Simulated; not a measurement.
# NaGdS2 (NaFeO2 type): exact exchange against the cheap answer (a further series), part 2 of 3

Aim: see how the gap and pressure of NaGdS2 (NaFeO2 type) move with the amount and range of exact exchange, and what each run costs.

DFT at several levels, plane waves, PAW. The steps go on from the part before.

### 3 PBE0 + D4

Input file input.yaml:

```yaml
crystal:
  lattice:
    - [2.0089878997, 1.1598897047, 6.624798002]
    - [-2.0089878997, 1.1598897047, 6.624798002]
    - [0.0, -2.3197794094, 6.624798002]
  atoms:
    - { symbol: Na, position: [0.5, 0.5, 0.5] }
    - { symbol: Gd, position: [0.0, 0.0, 0.0], spin: 7.68 }
    - { symbol: S, position: [0.2563294065, 0.2563294065, 0.2563294065] }
    - { symbol: S, position: [0.7436705935, 0.7436705935, 0.7436705935] }
basis:
  ecutwfc: 420
  ecutrho_ratio: 4
kpoints:
  mp_grid: { grid: [4, 4, 4] }
hamiltonian:
  xc: pbe0
  dispersion: d4
scf:
  occupations: { method: gaussian, width: 0.05 }
  n_extra_bands: 16
output:
  forces: true
  stress: true
  eigenvalues: true
  populations: true
  hubbard: { sites: [{ species: Gd, l: f }] }
  dos: { projected: true, de: 0.02 }
magnetization:
  spin_polarized: true
checkpoint:
  read: start.run
  write: ck
  compress: false
  write_wavefunctions: false
  write_every: 100000
```

start.run holds the state of a PBE+U run on this cell.

Command:

```console
$ dft run input.yaml --threads 4 --pin off --max-ram 6144MiB --backend cpu --events-out ev --progress --plain --runs-dir out
```

Log:

```text
Warning: output.stress: scf.convergence.dr2_threshold = 1e-7 eV (the SCF's general default) is looser than the 4e-10 eV advised for a printed stress (1e-10 eV for each atom of the cell: 4). What an SCF threshold leaves in a stress goes as its square root, and in the free energy as the threshold itself, and one threshold admits the most on a small cell: of the crystals measured, under no hybrid functional and no lock of the moments, on runs that ended without the residual-converged pass, on stresses that held no estimate of that error, the worst erred by over 100 MPa in a component at 1e-7 eV an atom and by under 5 at 1e-10. Set scf.convergence.dr2_threshold to 4e-10 eV or tighter. The threshold is an SCF's pass mark: one that does not reach it within its budget of iterations ends unconverged, or closes short of it on a stop that the run arms, and scf.convergence.dr2_threshold's page says what that costs each kind of run
Warning: output.stress: scf.exx.energy_threshold = 1e-6 eV is looser than the 4e-8 eV advised for a stress under a hybrid functional (1e-8 eV for each atom of the cell: 4). Every SCF of the exchange loop can meet its threshold on dr2 while the loop round them stops early: no threshold on dr2 bounds what that leaves in the stress. Set scf.exx.energy_threshold to 4e-8 eV or tighter. The threshold is the loop's pass mark: a loop that does not reach it within its budget of cycles ends unconverged, and scf.exx.energy_threshold's page has the law
Warning: checkpoint.read: hamiltonian.xc differs: saved pbe, current pbe0; the SCF iterates under this deck's functional from the saved state
Warning: checkpoint.read: the saved state's DFT+U term is not this run's: `term`: saved present, current none. As far as this difference goes, the run starts from the state without its orbitals and occupation matrices. It converges under its own deck, and can end on the saved state's solution where another lies lower in energy: compare its result with that of a run that reads no state
Warning: RAYON_NUM_THREADS=4 ignored (pool sized by the plan → 4); use --threads N
basis.fft_grid_basis auto: the FFT boxes are laid along the combinations [[1, 0, -1], [0, 1, -1], [0, 0, 1]] of the cell's own vectors, 4.018, 4.018 and 7.019 Å long. The dense box has 27×27×48 points. Along the cell's own vectors, as sized, it would have 48×48×48, 3.16 times as many. Of the 12 symmetry operations that the crystal satisfies within crystal.symmetry.tolerance (time reversal apart; of a slab, those that keep its plane) the dense box along the cell's own vectors carries 12, and the one as laid loses 8 of those. basis.fft_grid_basis: typed keeps the cell's own vectors: state it where this run's energies or levels are differenced outside the engine with another run's, or held beside a run that keeps those vectors.
Gd: projections on atomic orbitals take those of the free atom [Kr 4d10] 4f7 5s2 5p6 5d1 6s2, of charge +0.00 (hamiltonian.pseudopotentials.projection_atoms); the dataset's partial waves leave at most 2.5e-4 of an orbital's norm unspanned inside its sphere
scf.n_extra_bands = 16 over 20 filled bands (N_el = 39.0): the run solves 36 bands
Engine: dft, aarch64-unknown-linux-gnu
Pseudopotentials: kind: paw
Pseudopotential: Na, paw, valence charge 9, recommended cutoff 420 eV (normal), Na.paw
Pseudopotential: Gd, paw, valence charge 18, recommended cutoff 420 eV (normal), Gd.paw
Pseudopotential: S, paw, valence charge 6, recommended cutoff 420 eV (normal), S.paw
Functional definition: PBE0
  parameter a = 0.25
  parameter kappa = 0.804
  parameter beta = 0.06672455060314922
  exchange = (1 - a)*pbe_x(kappa = kappa, mu = beta*pi^2/3) + a*exact_x
  correlation = pbe_c(beta = beta)
Crystal: 4 atoms, lattice volume = 92.623 Å³
Basis set: ecut = 420 eV, 1799 PW (Γ), FFT grids on a1−a3, a2−a3, a3, exchange–correlation on 54×54×96 points (8 copies of the dense FFT grid, shifted against one another)
Bands: 36, of which v1, the nominal top of the filled ones, is band 20 counted from 1 (19 counted from 0)
Symmetry: 12 space group operations
Space group: R-3m (ITA 166), of the structure as read, at distance tolerance 4.5e-5 Å
Magnetic group: BNS 166.97 (UNI 1327), of the structure as read, at distance tolerance 4.5e-5 Å
k-points: 13 of 64
Non-local potential: Na, projectors of the file, l = 0: 3, l = 1: 2, l = 2: 1
Non-local potential: Gd, projectors of the file, l = 0: 3, l = 1: 2, l = 2: 2, l = 3: 3
Non-local potential: S, projectors of the file, l = 0: 2, l = 1: 2, l = 2: 2
PAW form: soft (Blöchl's): semilocal exchange-correlation on the pseudo side does not see the compensation charge
PAW frozen core: Na, regenerated for the run's functional, and the local potential with it (the file was generated under x = pbe(κ = 0.804, μ = 0.2195149727645171), c = pbe(β = 0.06672455060314922))
PAW frozen core: Gd, regenerated for the run's functional, and the local potential with it (the file was generated under x = pbe(κ = 0.804, μ = 0.2195149727645171), c = pbe(β = 0.06672455060314922))
PAW frozen core: S, regenerated for the run's functional, and the local potential with it (the file was generated under x = pbe(κ = 0.804, μ = 0.2195149727645171), c = pbe(β = 0.06672455060314922))
PAW one-centre angular grid: Na, 110 points (default); XC on 64 Gauss nodes
PAW one-centre angular grid: Gd, 590 points (default); XC on 64 Gauss nodes
PAW one-centre angular grid: S, 110 points (default); XC on 64 Gauss nodes
Initial density: read from a saved state, or passed on in memory by an earlier SCF of this step, an earlier step, the calling program or the single point that the run made first
Starting moments: Σ|m| = 7.68 μB on 1 of 4 sites; this step starts from the density that it was given
Initial wavefunctions: pseudopotential atomic-orbital guess
Functional: x = 0.75 pbe(κ = 0.804, μ = 0.2195149727645171) + 0.25 exact, c = pbe(β = 0.06672455060314922)
Frozen-core exchange: fock
iter 1 solved again at ethr=4.00e-5 eV; its pass at ethr=1.00e-1 eV (dr2=1.56e-2 eV) is discarded
SCF iter   1: F=—  HF=-12634.276730 eV  |F-HF|=—  |Δ(HF+E_count)|=         —  Δρ=4.92e-3 (↑4.92e-3 ↓2.51e-3)  dr2=3.86e-2  dr2_m=2.37e-3  M=7.000 μB ∫|m|=7.115 μB  β_m=0.30  ethr=4.00e-5  ⟨swp⟩=5.2  Hψ=5167  notcnv=0
eigensolver tolerance schedule calibrated: the retry pair's looser diagonalisation under-reported the residual by θ = 0.36 (0.11/decade); ethr = c·dr2/N_el runs at the constant in force after the calibration composes with the one it found (an armed cap, an earlier calibration), c = 8.8e-2
preconditioner: auto → none  [insulator: Δε(μ)=3.561 eV  Ē_g=13.816 eV  σ=0.050 eV  W_gap=1.00  n_scr=22 (ndim 8)  ℏωp=18.5 eV  f_vac=0.011  D(μ)=0.00/eV (n_scr^D=0)]
SCF iter   2: F=—  HF=-12634.329452 eV  |F-HF|=—  |Δ(HF+E_count)|=   5.27e-2  Δρ=3.06e-3 (↑3.06e-3 ↓1.90e-3)  dr2=1.72e-2  dr2_m=2.11e-3  M=7.000 μB ∫|m|=7.143 μB  β_m=0.41  ethr=4.00e-5  ⟨swp⟩=3.2  Hψ=2380  notcnv=0
SCF iter   3: F=—  HF=-12634.323261 eV  |F-HF|=—  |Δ(HF+E_count)|=   6.19e-3  Δρ=9.21e-4 (↑9.17e-4 ↓9.21e-4)  dr2=3.84e-3  dr2_m=2.92e-4  M=7.000 μB ∫|m|=7.157 μB  β_m=0.42  ethr=3.69e-5  ⟨swp⟩=3.0  Hψ=2338  notcnv=0
SCF iter   4: F=—  HF=-12634.322638 eV  |F-HF|=—  |Δ(HF+E_count)|=   6.23e-4  Δρ=4.86e-4 (↑4.86e-4 ↓4.74e-4)  dr2=5.32e-4  dr2_m=7.45e-5  M=7.000 μB ∫|m|=7.156 μB  β_m=0.50  ethr=7.30e-6  ⟨swp⟩=3.0  Hψ=1582  notcnv=0
SCF iter   5: F=—  HF=-12634.322590 eV  |F-HF|=—  |Δ(HF+E_count)|=   4.84e-5  Δρ=1.82e-4 (↑1.82e-4 ↓1.78e-4)  dr2=1.60e-4  dr2_m=1.05e-5  M=7.000 μB ∫|m|=7.156 μB  β_m=0.59  ethr=1.16e-6  ⟨swp⟩=3.5  Hψ=1703  notcnv=0
iter 6 solved again at ethr=1.98e-8 eV; its pass at ethr=3.46e-7 eV (dr2=8.77e-6 eV) is discarded
SCF iter   6: F=-12634.322545 eV  HF=-12634.322550 eV  |F-HF|=5.18e-6  |Δ(HF+E_count)|=   3.98e-5  Δρ=7.84e-5 (↑7.84e-5 ↓5.88e-5)  dr2=9.18e-6  dr2_m=2.46e-6  M=7.000 μB ∫|m|=7.156 μB  ethr=1.98e-8  ⟨swp⟩=3.9  Hψ=3750  notcnv=0
SCF 1 stopped early in 6 iterations: F = -12634.322545 eV  dr2 = 9.18e-6
  Residual-converged pass: ⟨swp⟩=3.6  Hψ=2030  notcnv=0  max |occ|·‖R‖ = 6.6e-6 eV (tolerance 6.7e-6 eV)  dr2=9.31e-6  dr2_m=2.47e-6  dr2_onsite=3.92e-6  max |Δocc| = 0.0e0
hybrid outer 1: dexx = +8.998e-2 eV, tail = 4.75e-4 eV
Initial density: handed on by an earlier stage of this run
Initial wavefunctions: those handed on with the density
Frozen-core exchange: fock
SCF iter   1: F=—  HF=-12634.321184 eV  |F-HF|=—  |Δ(HF+E_count)|=         —  Δρ=1.02e-4 (↑3.51e-5 ↓1.02e-4)  dr2=3.46e-5  dr2_m=1.53e-6  M=7.000 μB ∫|m|=7.152 μB  β_m=0.30  ethr=6.09e-6  ⟨swp⟩=2.5  Hψ=1919  notcnv=0
preconditioner: auto → none  [insulator: Δε(μ)=3.568 eV  Ē_g=13.823 eV  σ=0.050 eV  W_gap=1.00  n_scr=22 (ndim 8)  ℏωp=18.5 eV  f_vac=0.014  D(μ)=0.00/eV (n_scr^D=0)]
SCF iter   2: F=—  HF=-12634.321195 eV  |F-HF|=—  |Δ(HF+E_count)|=   1.14e-5  Δρ=7.99e-5 (↑3.18e-5 ↓7.99e-5)  dr2=7.03e-6  dr2_m=1.40e-6  M=7.000 μB ∫|m|=7.150 μB  β_m=0.37  ethr=8.14e-8  ⟨swp⟩=4.1  Hψ=1719  notcnv=0
SCF iter   3: F=—  HF=-12634.321197 eV  |F-HF|=—  |Δ(HF+E_count)|=   1.63e-6  Δρ=4.01e-5 (↑3.27e-5 ↓4.01e-5)  dr2=2.04e-6  dr2_m=6.59e-7  M=7.000 μB ∫|m|=7.150 μB  β_m=0.51  ethr=1.74e-8  ⟨swp⟩=3.2  Hψ=1621  notcnv=0
SCF iter   4: F=—  HF=-12634.321197 eV  |F-HF|=—  |Δ(HF+E_count)|=   4.03e-7  Δρ=2.55e-5 (↑1.06e-5 ↓2.55e-5)  dr2=5.84e-7  dr2_m=2.26e-7  M=7.000 μB ∫|m|=7.149 μB  β_m=0.56  ethr=5.05e-9  ⟨swp⟩=3.3  Hψ=1708  notcnv=0
SCF iter   5: F=—  HF=-12634.321197 eV  |F-HF|=—  |Δ(HF+E_count)|=   2.16e-7  Δρ=8.05e-6 (↑5.35e-6 ↓8.05e-6)  dr2=1.93e-8  dr2_m=3.36e-8  M=7.000 μB ∫|m|=7.149 μB  β_m=0.59  ethr=1.48e-9  ⟨swp⟩=3.3  Hψ=1928  notcnv=0
SCF iter   6: F=—  HF=-12634.321197 eV  |F-HF|=—  |Δ(HF+E_count)|=   5.47e-8  Δρ=3.28e-6 (↑2.41e-6 ↓3.28e-6)  dr2=2.37e-9  dr2_m=6.44e-9  M=7.000 μB ∫|m|=7.149 μB  β_m=0.75  ethr=4.13e-11  ⟨swp⟩=4.1  Hψ=2820  notcnv=0
SCF iter   7: F=—  HF=-12634.321197 eV  |F-HF|=—  |Δ(HF+E_count)|=   1.13e-8  Δρ=6.71e-7 (↑6.71e-7 ↓4.55e-7)  dr2=5.18e-10  dr2_m=2.09e-10  M=7.000 μB ∫|m|=7.149 μB  β_m=0.77  ethr=5.32e-12  ⟨swp⟩=4.2  Hψ=2156  notcnv=0
SCF iter   8: F=-12634.321197 eV  HF=-12634.321197 eV  |F-HF|=9.28e-11  |Δ(HF+E_count)|=  1.82e-10  Δρ=2.01e-7 (↑2.01e-7 ↓1.37e-7)  dr2=1.27e-10  dr2_m=1.66e-11  M=7.000 μB ∫|m|=7.149 μB  ethr=1.26e-12  ⟨swp⟩=3.5  Hψ=1731  notcnv=0
SCF 2 converged in 8 iterations: F = -12634.321197 eV  dr2 = 1.27e-10
  Residual-converged pass: ⟨swp⟩=3.0  Hψ=1683  notcnv=0  max |occ|·‖R‖ = 2.5e-7 eV (tolerance 2.7e-7 eV)  dr2=1.29e-10  dr2_m=1.70e-11  dr2_onsite=3.50e-12  max |Δocc| = 0.0e0
hybrid outer 2: dexx = +1.733e-5 eV, tail = 4.83e-7 eV, Δε = 1.28e-2 eV (about 5.97e-4 eV left of the loop's levels), ΔF = 1.49e-2 eV/Å (tail 3.04e-3)
Frozen-core exchange: fock
SCF iter   1: F=—  HF=-12634.321198 eV  |F-HF|=—  |Δ(HF+E_count)|=         —  Δρ=1.52e-6 (↑9.74e-7 ↓1.52e-6)  dr2=6.86e-9  dr2_m=7.50e-10  M=7.000 μB ∫|m|=7.149 μB  β_m=0.30  ethr=6.19e-9  ⟨swp⟩=2.4  Hψ=1884  notcnv=0
preconditioner: auto → none  [insulator: Δε(μ)=3.572 eV  Ē_g=13.823 eV  σ=0.050 eV  W_gap=1.00  n_scr=22 (ndim 8)  ℏωp=18.5 eV  f_vac=0.014  D(μ)=0.00/eV (n_scr^D=0)]
SCF iter   2: F=—  HF=-12634.321198 eV  |F-HF|=—  |Δ(HF+E_count)|=   9.70e-9  Δρ=1.23e-6 (↑9.09e-7 ↓1.23e-6)  dr2=8.08e-10  dr2_m=8.35e-10  M=7.000 μB ∫|m|=7.149 μB  β_m=0.41  ethr=1.48e-11  ⟨swp⟩=4.5  Hψ=1924  notcnv=0
SCF iter   3: F=—  HF=-12634.321198 eV  |F-HF|=—  |Δ(HF+E_count)|=  5.26e-10  Δρ=6.00e-7 (↑4.67e-7 ↓6.00e-7)  dr2=2.46e-10  dr2_m=2.10e-10  M=7.000 μB ∫|m|=7.149 μB  β_m=0.58  ethr=1.94e-12  ⟨swp⟩=3.7  Hψ=1765  notcnv=0
SCF iter   4: F=-12634.321198 eV  HF=-12634.321198 eV  |F-HF|=4.44e-10  |Δ(HF+E_count)|=  1.78e-10  Δρ=2.47e-7 (↑2.46e-7 ↓2.47e-7)  dr2=5.04e-10  dr2_m=2.36e-11  M=7.000 μB ∫|m|=7.149 μB  ethr=1.00e-12  ⟨swp⟩=3.5  Hψ=1740  notcnv=0
SCF 3 converged in 4 iterations: F = -12634.321198 eV  dr2 = 5.04e-10
  Residual-converged pass: ⟨swp⟩=2.7  Hψ=1562  notcnv=0  max |occ|·‖R‖ = 2.6e-7 eV (tolerance 2.7e-7 eV)  dr2=5.12e-10  dr2_m=2.44e-11  dr2_onsite=3.66e-11  max |Δocc| = 0.0e0
hybrid outer 3: dexx = +8.629e-9 eV, tail = 1.31e-9 eV, Δε = 2.30e-4 eV (about 2.64e-5 eV left of the loop's levels), ΔF = 8.90e-5 eV/Å (tail 3.02e-4)
this state was not tested for a lower state beside it, because the functional holds exact exchange (a hybrid, or Hartree-Fock), whose exchange loop this test does not read (fock_operator); the stability check (scf.self_checks: high) cannot read this state: a pseudopotential is PAW: the check reads norm-conserving sets alone
hybrid SCF converged: 3 outer / 18 inner (+0 warm-up), last move |dexx| = 8.63e-9 eV, tail = 1.31e-9 eV
Magnetization: 7.0000 μB (23.0000 up, 16.0000 down)
Absolute magnetization: 7.1489 μB (∫|ρ↑−ρ↓|, with the PAW one-centre terms)
Spin contamination: 0.0103 ħ² per cell (⟨S²⟩ above its minimum at these occupations)
Per-site moments (μB) at R_I (Å): [(-0.002017551030222516, 1.2066505815961497), (6.985175052998838, 1.1463879074587222), (-0.0303075972600042, 1.1463879074587222), (-0.030307597260005297, 1.1463879074587224)]
Free energy (F): -12634.321198 eV
Frozen-core exchange: fock
Harris-Foulkes:  -12634.321198 eV  (|F-HF|=4.44e-10)
Internal energy: -12634.321198 eV  (E = F + TS)
E sigma→0 (E₀):  -12634.321198 eV
Fermi energy:    7.329522 eV
--- Per-component energies (eV) ---
  E_band       = -375.264808
  E_kinetic    = 737.116085
  E_local      = -4000.832313  (includes V_loc(G=0)·N_el)
  E_nonlocal   = 458.281326
  E_hartree    = 1579.601513
  E_xc         = -361.039612
  E_vxc        = -371.087487  (∫ρ·V_xc dr)
  E_exx        = -140.512163  (= α·E_x^exact, valence–valence)
  E_paw        = -7881.477334  (= ΣΔE_a)
  E_vpaw       = -76.921875  (= ΣTr[D̂ρ^β])
  E_aug_tail   = -0.000023  (compensation charges beyond the density's cutoff)
  E_ewald      = -3024.769483
  E_disp       = -0.885444  (pairwise vdW)
  E_core_change = 0.196250  (= ΣΔE_core)
  E_smearing   = -0.000000  (= −TS)
  E_closure    = -0.000000  (closes the sum)
  Σ components = -12634.321198   (vs F -12634.321198, Δ=0.00e0)
--- Forces (eV/Å), atoms counted from 1 ---
  atom   1  Na    -0.00000000     0.00000000     0.00000000
  atom   2  Gd    -0.00000000     0.00000000    -0.00000000
  atom   3  S      0.00000000     0.00000000     0.07266563
  atom   4  S      0.00000000     0.00000000    -0.07266563
  max |Σ_I F_I| component: 4.63e-18 eV/Å
--- Stress (GPa, compression-positive) ---
       -1.381884       0.000000       0.000000
        0.000000      -1.381884       0.000000
        0.000000       0.000000      -1.507508
  P = ⅓ Tr σ = -1.4238 GPa (-14.238 kbar)
--- Band table (eV; the first three rows and the last of 26) ---
  k-point 0 ↑: bands = ["-49.0106", "-41.2150", "-19.1927", "-19.1820", "-19.1820", "-17.4441", "-17.2428", "-17.2428", "-7.2629", "-6.2191", "-0.7291", "-0.7291", "-0.7034", "-0.6900", "-0.6751", "-0.6751", "-0.6415", "1.8334", "3.5633", "3.5633", "5.4671", "5.5436", "5.5436", "10.4757", "10.4757", "11.0355", "11.1518", "12.6107", "12.9788", "12.9788", "16.3735", "16.3735", "16.7751", "18.1289", "19.1800", "19.1800"]
  k-point 1 ↑: bands = ["-49.0104", "-41.2087", "-19.1904", "-19.1895", "-19.1837", "-17.4122", "-17.3944", "-17.2750", "-6.8282", "-6.3249", "-0.7108", "-0.7108", "-0.6993", "-0.6875", "-0.6821", "-0.6781", "-0.6666", "2.4963", "3.1990", "3.6063", "3.7120", "4.9851", "5.1430", "10.0372", "11.5723", "11.5758", "12.2953", "13.0907", "13.5292", "14.2875", "15.9927", "16.3101", "17.4459", "18.0352", "18.3164", "18.6244"]
  k-point 2 ↑: bands = ["-49.0101", "-41.2024", "-19.1974", "-19.1877", "-19.1854", "-17.5529", "-17.3647", "-17.3065", "-6.6224", "-6.1536", "-0.7188", "-0.7000", "-0.6914", "-0.6840", "-0.6722", "-0.6690", "-0.6517", "2.0841", "3.2165", "3.3734", "3.6464", "4.3681", "4.8074", "9.6588", "12.4497", "12.5413", "13.4399", "13.5813", "13.8810", "14.6116", "14.9643", "16.2727", "16.3542", "17.7536", "18.6568", "19.3450"]
  k-point 12 ↓: bands = ["-49.0118", "-37.8972", "-19.1935", "-19.1829", "-19.1829", "-15.0886", "-14.7859", "-14.7859", "-7.0861", "-6.3585", "2.8783", "3.7286", "3.7681", "3.7681", "5.1382", "5.1382", "11.2505", "11.2739", "11.2739", "11.6732", "12.0590", "12.0590", "12.2661", "12.2771", "12.3620", "12.3620", "13.1611", "13.6460", "13.7205", "13.7205", "14.7139", "16.8585", "16.8585", "19.2578", "19.2578", "19.8474"]
--- Löwdin populations: 4 sites ---
  site symbol       q [e]    m [muB]
     0     Na      8.3150    -0.0022
     1     Gd     17.2544     7.0631
     2      S      6.6664    -0.0337
     3      S      6.6664    -0.0337
  spilling = 0.002509 (of n_electrons = 39.000000)
--- Occupation matrices: 1 shell (Löwdin-built; ε = 2.00e-2, provisional) ---
  Gd1 f_4F: site group D3d (-3m)
  Gd1 f_4F up     Tr n = 6.9957  λ = 0.999 0.999 0.999 0.999 0.999 0.999 0.999  [7× z3 0.14 (T1u 0.43) Eu(0.57)]
  Gd1 f_4F dn     Tr n = 0.0517  λ = 0.000 0.004 0.004 0.005 0.012 0.012 0.015  [7× z3 0.14 (T1u 0.43) Eu(0.57)]
  Tr n, λ and their labels are of the run-group-symmetrised matrices; stabiliser: 12 of 24 elements of G0×{1,Θ} (closed), max defect 4.2e-15 at τ = 4.2e-3
```

Run time: 48 s. Hardware: 4 threads of Arm Neoverse V1, shared host; peak memory 1.6 GiB.

In short: volume 23.156 Å³/atom, pressure -1.42 GPa, mesh gap 3.57 eV, moments in the atoms' spheres Gd 6.99 μB.

States per cell in windows of 1 eV (zero at the valence-band top), total and by projection:

```csv
from,to,up,down,Gd 4f,S 3p,Gd 5d
-7,-6,7.00,0.00,6.97,0.02,0.00
-6,-5,0.00,0.00,0.00,0.00,0.00
-5,-4,0.00,0.00,0.00,0.00,0.00
-4,-3,0.93,0.74,0.00,1.17,0.26
-3,-2,1.39,1.49,0.01,2.24,0.39
-2,-1,2.30,2.54,0.02,3.94,0.71
-1,0,1.38,1.23,0.03,2.45,0.07
0,1,0.00,0.00,0.00,0.00,0.00
1,2,0.00,0.00,0.00,0.00,0.00
2,3,0.00,0.00,0.00,0.00,0.00
3,4,0.04,0.00,0.00,0.00,0.03
4,5,0.85,0.53,0.04,0.11,1.08
5,6,1.05,1.44,0.43,0.19,1.49
6,7,1.43,6.59,5.61,0.17,1.42
```

The projection uses the shells of the potentials' files: it has no valence p orbitals on Na, Gd, so such weight is missing from the shares.

The shells' filling, with natural orbitals sorted by occupation:

```csv
shell,channel,electrons,over 0.8,0.2 to 0.8,under 0.2
Gd 4f (atom 2),up,7.00,7,0,0
Gd 4f (atom 2),down,0.05,0,0,7
```

(Part 2 of 3 ends here.)
